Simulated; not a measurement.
Computed with DFT PBE, scalar-relativistic, plane waves, PAW. Settings: cutoff 420 eV, Γ-centred meshes spaced at most about 0.3 Å⁻¹, and about 0.25 Å⁻¹ or finer for metals (2π included), Gaussian smearing. No spin polarisation.

Temperature and zero-point effects are left out.

Two relaxed structures of TiNb3B:

1.

Space group Pm-3m (No. 221). a = 4.585 Å, b = 4.585 Å, c = 4.585 Å, α = 90.00°, β = 90.00°, γ = 90.00°
| atom | site | symmetry | x | y | z |
| --- | --- | --- | --- | --- | --- |
| Ti | 1b | m-3m | 0.5000 | 0.5000 | 0.5000 |
| Nb | 3c | 4/mm.m | 0.0000 | 0.5000 | 0.5000 |
| B | 1a | m-3m | 0.0000 | 0.0000 | 0.0000 |

2.

Space group P6/mmm (No. 191). a = 5.429 Å, b = 5.429 Å, c = 4.101 Å, α = 90.00°, β = 90.00°, γ = 120.00°
```
atom  site  symmetry       x       y       z
  Ti    1b     6/mmm  0.0000  0.0000  0.5000
  Nb    3g       mmm  0.5000  0.0000  0.5000
   B    1a     6/mmm  0.0000  0.0000  0.0000
```

**Question.** Which would you expect to be lower, and how large is the difference?

**Answer.** Cell 2 is lower, by 0.34 eV/atom. Cell 1 has the antiperovskite type, space group Pm-3m (No. 221), 19.3 Å³/atom and no gap on its mesh; cell 2 has space group P6/mmm (No. 191), 20.9 Å³/atom and no gap. Counting Nb or Ti atoms around B (for each partner element, those within 1.25 times its shortest distance or 1.15 times the sum of covalent radii, where it is the nearest in units of that sum or under 1.3; the shortest distance is added where it is long for a bond), cell 1 has B 12 from 3.2 Å and cell 2 has B 2. The lower one is the more open, so pressure narrows the difference. Even the lower one lies +1.59 eV/atom against the reference forms of the elements (uncorrected), so neither is stable at this level. In cell 1, Ti is surrounded by 6 Nb at 2.29 Å; around Nb lie 2 Ti at 2.29 Å, 4 B at 3.24 Å and 8 Nb at 3.24 Å; B is surrounded by 12 Nb at 3.24 Å. In cell 2, around Ti lie 2 B at 2.05 Å and 6 Nb at 2.71 Å; Nb is surrounded by 4 Nb at 2.71 Å and 2 Ti at 2.71 Å; B is surrounded by 2 Ti at 2.05 Å. Both come from invented guesses. The lowest form computed isn't among them: it has the antiperovskite type, space group Pm-3m (No. 221), 17.0 Å³/atom and lies 1.54 eV/atom below the best shown.

Cells relaxed within their symmetry can be saddle points. Some candidate types were left out of the draw beforehand, so a known form may be missing.
